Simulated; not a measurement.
**Ge7As, before and after**

The guess for Ge7As was proposed by analogy with related compounds (P-6m2, No. 187). Its size is a guess.

start:

Space group P-6m2 (No. 187). a = 8.000 Å, b = 8.000 Å, c = 6.550 Å, α = 90.00°, β = 90.00°, γ = 120.00°
```csv
atom,site,symmetry,x,y,z
Ge,6n,.m.,0.1667,0.8333,0.6875
Ge,6n,.m.,0.0000,0.5000,0.8125
Ge,2i,3m.,0.6667,0.3333,0.6875
As,2g,3m.,0.0000,0.0000,0.7700
```

All numbers below come from DFT PBE, scalar-relativistic, plane waves, PAW. Cutoff 420 eV, Gaussian smearing, Γ-centred meshes. Cell and atoms relax first on a coarse mesh, the cell is then made exact in the group found at 0.06 to 0.08 Å, and last on a converged mesh; the steps can't lower the symmetry of their start. No spin polarisation.

end:

Space group P-6m2 (No. 187). a = 8.108 Å, b = 8.108 Å, c = 6.861 Å, α = 90.00°, β = 90.00°, γ = 120.00°
```json
{"atom": "Ge", "site": "6n", "symmetry": ".m.", "x": "0.1716", "y": "0.8284", "z": "0.6815"}
{"atom": "Ge", "site": "6n", "symmetry": ".m.", "x": "0.9969", "y": "0.4985", "z": "0.8161"}
{"atom": "Ge", "site": "2i", "symmetry": "3m.", "x": "0.6667", "y": "0.3333", "z": "0.6846"}
{"atom": "As", "site": "2g", "symmetry": "3m.", "x": "0.0000", "y": "0.0000", "z": "0.7974"}
```

The symmetry stays P-6m2 (No. 187). The volume per atom grows by 7.6 %, from 22.7 to 24.4 Å³. The shortest distance goes from 2.37 Å (Ge–As) to 2.49 Å (Ge–Ge).

```yaml
Volume_per_atom: 24.41 Å³
Density: 4.96 g/cm³
Energy_over_the_elements: +0.07 eV/atom
Gap_on_the_6×6×6_mesh_of_the_16-atom_cell: 0 eV (a metal)
```

Formation energies are uncorrected and refer to the elements' standard structures at the same level. The separate elements lie lower, so it is unstable against them.

The last run used Gaussian smearing of 0.10 eV. The reference form of As is held partly by dispersion forces, which this level lacks. A structure relaxed within its symmetry needn't be a true minimum. Another cell of the same search, in P-3m1, lies 64 meV/atom lower, so this cell isn't the stable form at this level.

Timing: 3 of the runs behind this (PBE cell relaxation; inputs of 16 atoms) needed 4.9 to 24 min of wall time each, on one thread of Intel Xeon at 2.5 GHz (Skylake/Cascade Lake). Launch command: `dft run input.yaml --threads 1 --pin off --max-ram 2560MiB --backend cpu --events-out ev --progress --plain --runs-dir out`. The hosts were shared, and the program was a development build.
